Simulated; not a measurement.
A trial structure of BeH₂ was built thus: random cell by space group and Wyckoff sites (R-3m, No. 166). Its size is a rough estimate.

```xyz
3
Lattice="1.4934 0.8622 3.0875 -1.4934 0.8622 3.0875 0.0000 -1.7244 3.0875" Properties=species:S:1:pos:R:3 pbc="T T T"
Be    0.0000    0.0000    4.6313
H     0.0000    0.0000    7.8685
H     0.0000    0.0000    1.3941
```

All numbers below come from DFT PBE, scalar-relativistic, plane waves, PAW. Cutoff 420 eV, Gaussian smearing, Γ-centred meshes. Cell and atoms relax first on a coarse mesh, the cell is then made exact in the group found at 0.06 to 0.08 Å, and last on a converged mesh; the steps can't lower the symmetry of their start. No spin polarisation.

A guess keeps its type if space group and coordination stay and the shape of the cell changes little (axis ratios within about 15 %, angles within 6°); the volume may change.

Problem. Does it keep its structure type, or change into something else?

Solution. It doesn't keep its type. The symmetry stays R-3m (No. 166). The volume per atom stays near 7.9 Å³. The shortest distance goes from 1.73 Å (Be–H) to 1.60 Å (Be–H). The ratio c/a of the conventional cell changes by a factor of 2.12. Counting neighbours within 15 % of an atom's shortest distance, the start has Be 6, H 6 and the end Be 6, H 3. In detail, at the end Be has 6 H at 1.60 Å; H is surrounded by 3 Be at 1.60 Å.

```yaml
crystal:
  lattice:
    - [1.16177, 0.67075, 5.08551]
    - [-1.16177, 0.67075, 5.08551]
    - [0.00000, -1.34150, 5.08551]
  atoms:
    - { symbol: Be, position: [0.50000, 0.50000, 0.50000] }
    - { symbol: H, position: [0.89045, 0.89045, 0.89045] }
    - { symbol: H, position: [0.10955, 0.10955, 0.10955] }
```

The last run used a 12×12×12 mesh for its 3-atom cell and Gaussian smearing of 0.02 eV. Weakly bound directions are ill-defined at this level, which has no dispersion term. A later test with randomly moved atoms came back to the same energy, though modes that don't fit the test's cell weren't probed. Another cell of the same search, in P4_2/mcm, lies 68 meV/atom lower, so this cell isn't the stable form at this level.

Timing: 4 of the runs behind this (PBE cell relaxation; inputs of 3 to 6 atoms) needed 3 to 16 s of wall time each, on one thread of Intel Xeon 6975P-C (Granite Rapids). Launch command: `dft run input.yaml --threads 1 --pin off --max-ram 2560MiB --backend cpu --events-out ev --progress --plain --runs-dir out`. The hosts were shared with other jobs. The program was a development build.
